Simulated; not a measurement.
input.yaml

```yaml
crystal:
  lattice:
    - [-2.9992507532, 3.4108092276, 1.3525558625]
    - [3.4108092276, -2.9992507532, 1.3525558625]
    - [1.955329975, 1.955329975, -0.5987857628]
  atoms:
    - { symbol: Au, position: [0.0074271935, 0.9925728065, 0.0] }
    - { symbol: Au, position: [0.7425728065, 0.2574271935, 0.5] }
hamiltonian:
  xc: pbesol
  pseudopotentials:
    kind: paw
    paw:
      Au: "pseudopotentials/Au.paw"
basis:
  ecutwfc: 420
  fft_grid_basis: typed
kpoints:
  mp_grid: { grid: [19, 19, 18], shift: [0, 0, 0] }
magnetization:
  spin_polarized: false
scf:
  occupations: { method: fermi_dirac, width: 0.1 }
```

Terminal output

```
Warning: the record states the generating functional pbe (its physics header spells it `PBE`), which answers neither for hamiltonian.xc's functional nor for the pbesol family's — results may be inconsistent (PPs are generated against a specific XC)
Engine: dft, x86_64-unknown-linux-gnu
Pseudopotentials: kind: paw
Pseudopotential: Au, paw, valence charge 19, recommended cutoff 420 eV (normal) 
Functional definition: PBEsol
  exchange = pbesol_x
  correlation = pbesol_c
Crystal: 2 atoms, lattice volume = 35.485 Å³
Basis set: ecut = 420 eV, 715 PW (Γ)
Bands: 23, of which v1, the nominal top of the filled ones, is band 19 counted from 1 (18 counted from 0)
Symmetry: 4 space group operations
Space group: C2/c (ITA 15), of the structure as read, at distance tolerance 3.3e-5 Å
k-points: 1720 of 6498
Non-local potential: Au, projectors of the file, l = 0: 3, l = 1: 2, l = 2: 2, l = 3: 1
PAW form: soft (Blöchl's): semilocal exchange-correlation on the pseudo side does not see the compensation charge
PAW frozen core: Au, regenerated for the run's functional, and the local potential with it (the file was generated under x = pbe(κ = 0.804, μ = 0.2195149727645171), c = pbe(β = 0.06672455060314922))
PAW one-centre angular grid: Au, 590 points (default); XC on 64 Gauss nodes
Initial density: superposition of atomic densities (neutral atoms: chi_scale 0, normalization atom), corrected by the library's trained network
Initial wavefunctions: pseudopotential atomic-orbital guess
Functional: x = pbesol(κ = 0.804, μ = 0.12345679012345678), c = pbesol(β = 0.046)
SCF iter   1: F=—  HF=-26014.070480 eV  |F-HF|=—  |Δ(HF+E_count)|=         —  Δρ=7.18e-3  dr2=1.77e-2  ethr=1.77e-3  ⟨swp⟩=4.7  Hψ=148389  notcnv=0
SCF iter   2: F=—  HF=-26014.067149 eV  |F-HF|=—  |Δ(HF+E_count)|=   3.33e-3  Δρ=3.07e-3  dr2=3.08e-3  ethr=4.67e-5  ⟨swp⟩=2.0  Hψ=72112  notcnv=0
SCF iter   3: F=—  HF=-26014.066295 eV  |F-HF|=—  |Δ(HF+E_count)|=   8.54e-4  Δρ=7.40e-4  dr2=1.30e-4  ethr=8.12e-6  ⟨swp⟩=2.0  Hψ=53837  notcnv=0
SCF iter   4: F=—  HF=-26014.066309 eV  |F-HF|=—  |Δ(HF+E_count)|=   1.39e-5  Δρ=1.54e-4  dr2=7.16e-6  ethr=3.41e-7  ⟨swp⟩=2.6  Hψ=68733  notcnv=0
SCF iter   5: F=—  HF=-26014.066308 eV  |F-HF|=—  |Δ(HF+E_count)|=   7.66e-7  Δρ=4.40e-5  dr2=9.21e-7  ethr=1.88e-8  ⟨swp⟩=2.4  Hψ=61180  notcnv=0
SCF iter   6: F=-26014.066308 eV  HF=-26014.066308 eV  |F-HF|=1.96e-8  |Δ(HF+E_count)|=   1.57e-7  Δρ=9.72e-6  dr2=4.20e-8  ethr=2.63e-10  ⟨swp⟩=1.7  Hψ=104941  notcnv=0
SCF 1 converged in 6 iterations: F = -26014.066308 eV  dr2 = 4.20e-8
SCF converged after 6 iterations
Free energy (F): -26014.066308 eV
Harris-Foulkes:  -26014.066308 eV  (|F-HF|=1.96e-8)
Internal energy: -26014.047562 eV  (E = F + TS)
E sigma→0 (E₀):  -26014.056935 eV
Entropy (-TS):   -0.018746 eV (-9.373 meV/atom)
Fermi energy:    19.265273 eV
--- Per-component energies (eV) ---
  E_band       = -459.494787
  E_kinetic    = 1209.345754
  E_local      = -3613.916012  (includes V_loc(G=0)·N_el)
  E_nonlocal   = 154.822385
  E_hartree    = 1533.268844
  E_xc         = -453.112313
  E_vxc        = -549.144080  (∫ρ·V_xc dr)
  E_paw        = -19131.302604  (= ΣΔE_a)
  E_vpaw       = -727.136393  (= ΣTr[D̂ρ^β])
  E_aug_tail   = 0.002796  (compensation charges beyond the density's cutoff)
  E_ewald      = -5713.775369
  E_core_change = 0.618958  (= ΣΔE_core)
  E_smearing   = -0.018746  (= −TS)
  E_closure    = 0.000000  (closes the sum)
  Σ components = -26014.066308   (vs F -26014.066308, Δ=0.00e0)
```

Time and hardware: the run behind this (2 atoms in its input) took 14 s of wall time on 2 threads (processor not recorded). The program was a development build.
